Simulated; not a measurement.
Theory: DFT PBE, scalar-relativistic, plane waves, PAW. Settings: cutoff 420 eV, Γ-centred meshes spaced at most about 0.3 Å⁻¹, and about 0.25 Å⁻¹ or finer for metals (2π included), Gaussian smearing. No spin polarisation.

All energies are static (0 K, no zero-point motion).

Two relaxed structures of Pd₂PtSe₆:

A.

```xyz
9
Lattice="6.5775 0.0000 0.0000 -3.2887 5.6963 0.0000 0.0000 0.0000 5.0319" Properties=species:S:1:pos:R:3 pbc="T T T"
Pd    3.2887    1.8988    0.0000
Pd    0.0000    3.7975    0.0000
Pt    0.0000    0.0000    0.0000
Se   -1.0883    1.8851    1.2908
Se    2.2004    3.8112    1.2908
Se    2.1767    0.0000    1.2908
Se    1.0883    1.8851    3.7411
Se   -2.2004    3.8112    3.7411
Se    4.4008    0.0000    3.7411
```

B.

```xyz
9
Lattice="3.7966 0.0000 0.0000 -1.8983 3.2879 0.0000 0.0000 0.0000 15.1871" Properties=species:S:1:pos:R:3 pbc="T T T"
Pd    0.0000    0.0000    5.1168
Pd    0.0000    0.0000   10.0702
Pt    0.0000    0.0000    0.0000
Se    0.0000    2.1919    1.2891
Se    0.0000    2.1919    6.4090
Se    0.0000    2.1919   11.3537
Se    1.8983    1.0960    3.8334
Se    1.8983    1.0960    8.7780
Se    1.8983    1.0960   13.8979
```

Question: Which placement of the atoms is lower in energy, and by how much?

Answer: They are level within the accuracy (3 meV/atom apart, with A the lower in these runs). The two share one framework of sites and differ in which element sits where. A has space group P-31m (No. 162), 20.9 Å³/atom and no gap on its mesh; B has space group P-3m1 (No. 164), 21.1 Å³/atom and no gap. Counting Se atoms around Pd and Pt (those within 1.25 times the shortest such distance or 1.15 times the sum of covalent radii), A and B both have Pd 6, Pt 6. In A, Pd has 6 Se at 2.55 Å; around Pt lie 6 Se at 2.53 Å; around Se lie 1 Pt at 2.53 Å and 2 Pd at 2.55 Å. In B, Pd has 6 Se at 2.54 Å; Pt is surrounded by 6 Se at 2.54 Å; around Se on its first site lie 3 Pt at 2.54 Å; 2 more sites not described. Both come from invented guesses.

The k mesh leaves some 4 meV/atom of noise in the energy of each metallic cell. No dispersion correction is applied, so the spacing and binding between layers, chains or molecules are poorly described (P-31m, P-3m1), and this can change margins and order among such cells. Spin–orbit coupling, which can matter for Pt, is left out. Cells relaxed within their symmetry can be saddle points.
